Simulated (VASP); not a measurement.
## A VASP 6.6.1 single-point calculation on CuCl

INCAR

```
NBANDS = 16
EDIFF = 1E-7
LCHARG = .FALSE.
ENCUT = 520
LASPH = .FALSE.
ISMEAR = 0
ISIF = 2
IBRION = -1
GGA = PS
NELM = 71
LREAL = .FALSE.
PREC = Accurate
SIGMA = 0.01
LWAVE = .FALSE.
NSW = 0
```

KPOINTS

```
KPOINTS created by Atomic Simulation Environment
0
Gamma
8 8 8
0 0 0
```

POSCAR

```
Cu Cl
 1.0000000000000000
    -0.0000000000000000    2.5407719085678253    2.5407719085678253
     2.5407719085678253   -0.0000000000000000    2.5407719085678253
     2.5407719085678253    2.5407719085678253    0.0000000000000000
 Cu  Cl
   1   1
Cartesian
  0.0000000000000000  0.0000000000000000  0.0000000000000000
  2.5407719085678249  2.5407719085678249  2.5407719085678249
```

The recommended PBE PAW datasets give the neutral cell 18 valence electrons.

Command

```
mpirun -np 1 vasp_std
```

Problem. Predict the outcome of this run.

Solution. It converged. Results: gap between bands v and c on the k mesh 0.25 eV; least direct gap on the k mesh 1.73 eV; pressure -3.0 GPa. Band v is the last that the valence electrons fill when counted band by band, and c is the next.

OSZICAR

```
N       E                     dE             d eps       ncg     rms          rms(c)
DAV:   1     0.103128963947E+03    0.10313E+03   -0.86266E+03   960   0.144E+03
DAV:   2     0.106011518104E+01   -0.10207E+03   -0.92911E+02  1016   0.261E+02
DAV:   3    -0.677214836387E+01   -0.78323E+01   -0.76826E+01  1208   0.729E+01
DAV:   4    -0.693652822930E+01   -0.16438E+00   -0.16425E+00  1104   0.101E+01
DAV:   5    -0.694229459923E+01   -0.57664E-02   -0.57662E-02  1344   0.213E+00    0.853E+00
DAV:   6    -0.681927820331E+01    0.12302E+00   -0.15743E+00  1104   0.302E+01    0.409E+00
DAV:   7    -0.674810798628E+01    0.71170E-01   -0.48984E-01  1008   0.177E+01    0.255E+00
DAV:   8    -0.674380076428E+01    0.43072E-02   -0.11480E-02  1512   0.178E+00    0.645E-01
DAV:   9    -0.674338222254E+01    0.41854E-03   -0.27919E-03  1248   0.114E+00    0.902E-02
DAV:  10    -0.674337854667E+01    0.36759E-05   -0.29620E-04  1408   0.261E-01    0.243E-02
DAV:  11    -0.674338773389E+01   -0.91872E-05   -0.27011E-05  1432   0.811E-02    0.203E-02
DAV:  12    -0.674338675322E+01    0.98068E-06   -0.16483E-06  1432   0.218E-02    0.112E-02
DAV:  13    -0.674338667231E+01    0.80909E-07   -0.73199E-07  1464   0.183E-02
   1 F= -.67433867E+01 E0= -.67433867E+01  d E =-.138505E-11
```

On sound settings PBEsol gives a gap of 0.25 eV on its mesh and a pressure of -3.0 GPa for the intended cell.

Time and hardware: the VASP run behind this (2 atoms in its input) took 17 s on one MPI rank of Intel Xeon Platinum 8488C. The host was shared with other jobs.
